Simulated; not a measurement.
Y3GaN4 as one 8-atom ordering (Pm) on the wurtzite lattice, relaxed with r2SCAN. Space group Pm (No. 6), monoclinic; conventional cell a = 5.062 Å, b = 3.781 Å, c = 6.660 Å, β = 90.0°, 15.94 Å³ an atom. Ga has 4 N at 1.93–2.17 Å; Y has 5 N at 2.29–2.70 Å; Y has 5 N at 2.20–2.72 Å; Y has 5 N at 2.19–2.70 Å; N has 1 Ga at 1.93 Å and 3 Y at 2.19–2.20 Å; N has 5 Y at 2.25–2.70 Å; N has 2 Ga at 2.17 Å and 3 Y at 2.35–2.72 Å; N has 1 Ga at 2.02 Å and 4 Y at 2.29–2.70 Å.

4 runs of a PAW code on this cell differ in the functional (and in the settings that go with it). Levels are in eV from each run's valence top; v1 is the last filled band, c1 the first empty one.

Run A, mean stress -1.0 GPa (compression positive):

| point | v2 | v1 | c1 | c2 |
| --- | --- | --- | --- | --- |
| Γ | -0.53 | 0.00 | 2.17 | 4.20 |
| Z | -0.65 | -0.52 | 3.28 | 3.52 |
| D | -0.54 | -0.34 | 3.82 | 3.84 |
| B | -0.60 | -0.22 | 3.15 | 4.32 |

Run B, mean stress -1.0 GPa (compression positive):

| point | v2 | v1 | c1 | c2 |
| --- | --- | --- | --- | --- |
| Γ | -0.55 | 0.00 | 2.84 | 4.93 |
| Z | -0.67 | -0.54 | 3.99 | 4.23 |
| D | -0.56 | -0.36 | 4.54 | 4.56 |
| B | -0.61 | -0.23 | 3.85 | 5.05 |

Run C, mean stress +1.7 GPa (compression positive):

| point | v2 | v1 | c1 | c2 |
| --- | --- | --- | --- | --- |
| Γ | -0.53 | 0.00 | 1.19 | 3.07 |
| Z | -0.62 | -0.41 | 2.21 | 2.48 |
| D | -0.51 | -0.26 | 2.69 | 2.75 |
| B | -0.60 | -0.17 | 2.01 | 3.11 |

Run D, mean stress 0.0 GPa (compression positive):

| point | v2 | v1 | c1 | c2 |
| --- | --- | --- | --- | --- |
| Γ | -0.52 | 0.00 | 1.52 | 3.47 |
| Z | -0.62 | -0.42 | 2.60 | 2.85 |
| D | -0.50 | -0.27 | 3.09 | 3.12 |
| B | -0.60 | -0.17 | 2.38 | 3.55 |

Q: Match the runs to PBE, r2SCAN, HSE06, PBE0.

A: A is HSE06, B is PBE0, C is PBE, D is r2SCAN. In order of the gap: PBE 1.19, r2SCAN 1.52, HSE06 2.17, PBE0 2.84 eV. The stress vanishes for r2SCAN, which relaxed the cell.

No spin polarisation and no zero-point or thermal motion; the cell was built from a prototype and may be hypothetical.

The program warns that its thresholds are loose for a hybrid's stress.

The meshes of the hybrids are coarse, so their gaps aren't converged to the digits shown.

Wall time of the runs with 8 atoms in the input: PBE band structure, 21 s; r2SCAN single point, 28 s; r2SCAN relaxation, 75 s; PBE relaxation, 82 s; PBE0 single point, 1.8 min; HSE06 single point, 1.8 min. They ran on 4 threads of Arm Neoverse V1. Launch command: `dft run input.yaml --threads 4 --pin off --max-ram 6451MiB --backend cpu --events-out ev --progress --plain --runs-dir out`. The times give a sense of scale, and aren't a controlled comparison. The hosts were shared with other jobs. The program was a development build.
